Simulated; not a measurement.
# ThSi2 (AlB2 type): other levels of theory at one geometry

How much do the gap and the pressure of ThSi2 (AlB2 type) depend on the functional and spin–orbit coupling?

Program: an electronic-structure code. Level of theory: DFT at several levels, plane waves, PAW. These are calculated values, not measurements.

2 further runs of the same task are left out: 2 set aside as unsound or not needed.

### Step 1. The starting structure

Symmetry: P6/mmm, No. 191, hexagonal system. Conventional cell: a = 4.125 Å, b = 4.125 Å, c = 4.165 Å, α = 90.00°, β = 90.00°, γ = 120.00°. Th (site symmetry 6/mmm) has 12 Si at 3.16 Å as nearest neighbours. Around Si (site symmetry -6m2) lie 3 Si at 2.38 Å and 6 Th at 3.16 Å.

Structure file:

```
Th Si
1.0
     4.12508    0.00000    0.00000
    -2.06254    3.57242    0.00000
     0.00000    0.00000    4.16494
Th Si
1 2
Direct
  0.00000 0.00000 0.00000
  0.33333 0.66667 0.50000
  0.66667 0.33333 0.50000
```

This cell comes from an earlier session at PBE: 20.459 Å³/atom at -0.03 GPa, on a 10×10×8 mesh, no gap.

Levels to run: PBE+SOC; r²SCAN; PBEsol; LDA; HSE06. Hardware: 2 threads of an x86-64 CPU, shared host.

### Step 2. PBE+SOC

File input.yaml:

```yaml
crystal:
  lattice:
    - [4.1250754967, 0.0, 0.0]
    - [-2.0625377483, 3.5724201727, 0.0]
    - [0.0, 0.0, 4.1649437092]
  atoms:
    - { symbol: Th, position: [0.0, 0.0, 0.0] }
    - { symbol: Si, position: [0.3333333333, 0.6666666667, 0.5] }
    - { symbol: Si, position: [0.6666666667, 0.3333333333, 0.5] }
basis:
  ecutwfc: 420
  ecutrho_ratio: 4
kpoints:
  mp_grid: { grid: [10, 10, 8] }
hamiltonian:
  xc: pbe
scf:
  occupations: { method: gaussian, width: 0.05 }
output:
  forces: true
  stress: true
  eigenvalues: true
  populations: true
  hubbard: { sites: [{ species: Th, l: f }] }
  dos: { projected: true, de: 0.02 }
  write_density: true
  write_potential: true
  elf: true
  volumetric_format: npy
magnetization:
  noncollinear: true
  spin_orbit: true
```

On the command line:

```bash
$ dft run input.yaml --threads 2 --pin off --max-ram 2662MiB --backend cpu --events-out ev --progress --plain --runs-dir out
```

The runs that follow: r²SCAN; PBEsol; LDA; HSE06.

Before running it: what results should come out? Wanted: for each run, pressure.

As calculated:

| level | mesh | gap on the mesh (eV) | pressure (GPa) | time |
| --- | --- | --- | --- | --- |
| PBE | 10×10×8 | metal | 0.0 | 15 s* |
| LDA | 10×10×8 | metal | -4.9 | 2.5 s |
| PBEsol | 10×10×8 | metal | -3.1 | 2.6 s |
| PBE+SOC | 10×10×8 | metal | -0.2 | 15 s* |
| r²SCAN | 10×10×8 | metal | -0.3 | 5.4 s |
| HSE06 | 6×6×6 | metal | -1.4 | 54 s |

Times are on 2 threads of an x86-64 CPU, shared host. * Includes bands or densities of states.

The pressure runs from -4.9 GPa (LDA) to 0.0 GPa (PBE); a negative pressure means that level wants a smaller cell, a positive one a larger cell. Every level gives a metal. Total energies of different levels have different zeros and can't be compared. Hybrids use a coarser mesh.

Wall times with 3 atoms in the input: LDA single point, 2.5 s; PBEsol single point, 2.6 s; r2SCAN single point, 5.4 s; PBE single point with spin-orbit coupling, 15 s; PBE single point, 15 s; HSE06 single point, 54 s. They ran on 2 threads (processor not recorded). Each time covers all that its run computed. The program was a development build.
